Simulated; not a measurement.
Structure: Cd2SeS, ordered on the rocksalt lattice (P4/mmm) with 4 atoms a cell, at its r2SCAN minimum. It is tetragonal, P4/mmm (No. 123); a = 3.944 Å, c = 5.568 Å in the conventional setting, 21.65 Å³ an atom. Around S lie 6 Cd at 2.78–2.79 Å; around Cd lie 2 S at 2.78 Å and 4 Se at 2.79 Å; around Se lie 6 Cd at 2.78–2.79 Å; around Cd lie 2 Se at 2.78 Å and 4 S at 2.79 Å.

```cif
data_structure
_symmetry_space_group_name_H-M 'P4/mmm'
_symmetry_Int_Tables_number 123
_cell_length_a 3.9439
_cell_length_b 3.9439
_cell_length_c 5.5677
_cell_angle_alpha 90.000
_cell_angle_beta 90.000
_cell_angle_gamma 90.000
_cell_volume 86.60
loop_
_atom_site_label
_atom_site_type_symbol
_atom_site_symmetry_multiplicity
_atom_site_Wyckoff_symbol
_atom_site_fract_x
_atom_site_fract_y
_atom_site_fract_z
_atom_site_occupancy
S1 S 1 a 0.00000 0.00000 0.00000 1
Cd1 Cd 1 b 0.00000 0.00000 0.50000 1
Se1 Se 1 d 0.50000 0.50000 0.50000 1
Cd2 Cd 1 c 0.50000 0.50000 0.00000 1
```

3 runs of a plane-wave code on this cell differ in the functional (and in the settings that go with it). Levels are in eV from each run's valence top; v1 is the last filled band, c1 the first empty one.

Run A, mean stress +1.7 GPa (compression positive):
```tsv
point	v2	v1	c1	c2
Γ	-0.84	-0.84	-0.24	0.44
X	-0.43	-0.17	3.83	4.04
M	-2.27	-2.26	-0.35	-0.11
```

Run B, mean stress +0.2 GPa (compression positive):
```tsv
point	v2	v1	c1	c2
Γ	-0.89	-0.89	0.61	1.37
X	-0.54	-0.18	4.81	5.00
M	-2.46	-2.46	0.48	0.74
```

Run C, mean stress 0.0 GPa (compression positive):
```tsv
point	v2	v1	c1	c2
Γ	-0.86	-0.86	0.22	1.07
X	-0.46	-0.17	4.34	4.54
M	-2.31	-2.30	0.12	0.34
```

**Question.** Match the runs to PBE, r2SCAN, HSE06.

**Answer.** A is PBE, B is HSE06, C is r2SCAN. In order of the gap: PBE none (overlap 0.35), r2SCAN 0.12, HSE06 0.48 eV.

No spin polarisation and no zero-point or thermal motion; the cell was built from a prototype and may be hypothetical.

The runs are scalar-relativistic, without spin-orbit coupling.

The stress of a hybrid is loosely converged in these runs.

Where bands overlap, v1 and c1 are numbered by the electron count and aren't everywhere filled or empty.

Where bands overlap the cell is a metal at that level, and these k meshes limit energies, forces and stress. Overlaps of a few tenths of an eV in semilocal functionals can be an artefact that a hybrid or GW lifts.

The meshes of the hybrids are coarse, so their gaps aren't converged to the digits shown.

Wall time of the runs with 4 atoms in the input: PBE band structure, 12 s; r2SCAN single point, 19 s; PBE relaxation, 19 s; r2SCAN relaxation, 56 s; HSE06 single point, 2.7 min. They ran on 2 threads (processor not recorded). This isn't a like-for-like benchmark. The program was a development build.
